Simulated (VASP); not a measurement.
# AlRu: energy at fixed spin moment, by functional and volume against the source cell

AlRu, Pm-3m (no. 221), 2 atoms in the cell.

| Functional | Volume against the source cell | Cell | Moment at the minimum, by a parabola in the squared moment through the lowest point and its neighbours (muB per cell) | Energy there by the same parabola, against the smallest moment (meV/atom) | Moment left free (muB per cell) | Energy at the first moment above zero (meV/atom) | Time (s) |
|---|---|---|---|---|---|---|---|
| LDA | 0.97 | volume scaled by 0.97 | 0.00 | 0.0 | 0.00 | 1.8 | 96 |
| PBE | 1 | as given | 0.00 | 0.0 | 0.00 | 1.2 | 102 |
| LDA | 1 | as given | 0.00 | 0.0 | 0.00 | 1.6 | 96 |
| PBE | 1.03 | volume scaled by 1.03 | 0.00 | 0.0 | 0.00 | 1.0 | 103 |

Limits: Only the total moment is fixed, so points can lie on different arrangements of the site moments.

## Input of the first row

INCAR.step1:
```
SYSTEM = AlRu
  PREC = Accurate
  ENCUT = 450
  EDIFF = 1E-7
  NELM = 200
  ALGO = Normal
  ISMEAR = 1
  SIGMA = 0.1
  LREAL = .False.
  LASPH = .True.
  LMAXMIX = 4
  LORBIT = 11
  LWAVE = .False.
  LCHARG = .False.
  GGA = CA
  VOSKOWN = 1
  ISPIN = 2
  ISIF = 2
  NUPDOWN = 0.0
  MAGMOM = 0 0
```

INCAR.step2, as INCAR.step1 but for:
```
- NUPDOWN = 0.0
- MAGMOM = 0 0
+ NUPDOWN = 0.16
+ MAGMOM = 0.1625 0
```

INCAR.step3 to INCAR.step9 change the same tags again: MAGMOM = 0.325 0, 0.4875 0, 0.65 0, 0.8125 0, 0.975 0, 1.1375 0, 1.3 0; NUPDOWN = 0.32, 0.49, 0.65, 0.81, 0.98, 1.14, 1.3.

INCAR.step10, as INCAR.step9 but for:
```
- NUPDOWN = 1.3
```

KPOINTS:
```
k-points
0
Gamma
  14 14 14
```

POSCAR:
```
AlRu
1.0
    2.9613797520      0.0000000000      0.0000000000
    0.0000000000      2.9613797520      0.0000000000
    0.0000000000      0.0000000000      2.9613797520
Ru Al
1 1
Direct
    0.5000000000      0.5000000000      0.5000000000
    0.0000000000      0.0000000000      0.0000000000
```

Commands (each step's output is kept before the next begins):
```
cat potpaw_LDA.64/Ru_pv/POTCAR potpaw_LDA.64/Al/POTCAR > POTCAR
cp INCAR.step1 INCAR
mpirun -np 4 vasp_std > vasp.out
rm WAVECAR CHG
cp INCAR.step2 INCAR
mpirun -np 4 vasp_std > vasp.out
rm WAVECAR CHG
cp INCAR.step3 INCAR
mpirun -np 4 vasp_std > vasp.out
rm WAVECAR CHG
cp INCAR.step4 INCAR
mpirun -np 4 vasp_std > vasp.out
rm WAVECAR CHG
cp INCAR.step5 INCAR
mpirun -np 4 vasp_std > vasp.out
rm WAVECAR CHG
cp INCAR.step6 INCAR
mpirun -np 4 vasp_std > vasp.out
rm WAVECAR CHG
cp INCAR.step7 INCAR
mpirun -np 4 vasp_std > vasp.out
rm WAVECAR CHG
cp INCAR.step8 INCAR
mpirun -np 4 vasp_std > vasp.out
rm WAVECAR CHG
cp INCAR.step9 INCAR
mpirun -np 4 vasp_std > vasp.out
rm WAVECAR CHG
cp INCAR.step10 INCAR
mpirun -np 4 vasp_std > vasp.out
```

VASP 6.6.1 took 96 s on 4 cores (Intel Xeon 6975P-C (Granite Rapids)), a shared host.
